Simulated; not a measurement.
Entries from a set of simulations; values are calculated unless marked as measured.

## TaBr3 (honeycomb trihalide sheet): Hubbard U and Hund's J by constrained RPA

The cell holds 8 atoms: 2 Ta and 6 Br. Its edges and angles: a = 5.919 Å, b = 5.919 Å, c = 29.859 Å, α = 90.0°, β = 90.0°, γ = 120.0°. Vacuum lies along c.

```
Ta Br
1.0
     4.83317   -2.41658    2.41658
    -2.41658   -2.41658   -4.83317
    17.23922   17.23922  -17.23922
Ta Br
2 6
Cartesian
  5.4934 3.0768 -7.9100
  7.9100 3.0768 -5.4934
  7.9673 5.6379 -5.6379
  5.6379 5.6379 -7.9673
  8.0545 3.1341 -8.0545
  7.8526 2.9322 -2.9322
  2.9322 2.9322 -7.8526
  5.3488 3.0194 -5.3488
```

```
method              : DFT, LDA, plane waves, PAW (and 1 further level or step)
program             : unnamed code
settings of one run : cutoff 420 eV, 6×6×1 k-mesh, smearing width 0.08 eV, default PAW, coordination {"Ta": "octahedral"}, magnetic state non-magnetic by constraint
cost                : 2 runs, 22 min in all on 4 threads of Arm Neoverse V2, shared host (the runs of this entry)
notes               : The program’s warnings: slab cell height set and xc potential rough in thin density. The structure was relaxed with LDA. Limits: no spin-orbit coupling. The bands cross the Fermi level under this constraint, which need not be the crystal’s state: magnetic order, correlation or a lattice distortion may open a gap. Spin-orbit coupling, which is strong for atoms this heavy, is left out.
Ta t2g              : U 3.30 eV, U′ 2.76 eV, J 0.24 eV, bare V 9.4 eV
method              : constrained RPA on non-magnetic LDA, 6×6×1 mesh, static; search for lower states off
```

For Ta t2g, screening cuts the on-site interaction from 9.43 eV to 3.30 eV (35 %), while J goes only from 0.34 eV to 0.24 eV: the monopole is screened far more than the multipoles. U − 2J differs from U′ by +0.06 eV, so the Kanamori relation holds well.

[Paths, hosts, dates, memory and timing lines, banners, echoed tables and standing remarks are left out of the program output.]

[Logs are printed without paths, hosts, clocks, repeated set-up lines and the standing remarks that a program may print on its own settings, such as how far it seeks lower states.]

[Runs of the session that timed out or met a known fault of the program may be left out.]

[Hosts, paths, dates, database ids (printed as entryN), source tags and the programs' standing remarks are cut or masked in the printed files.]
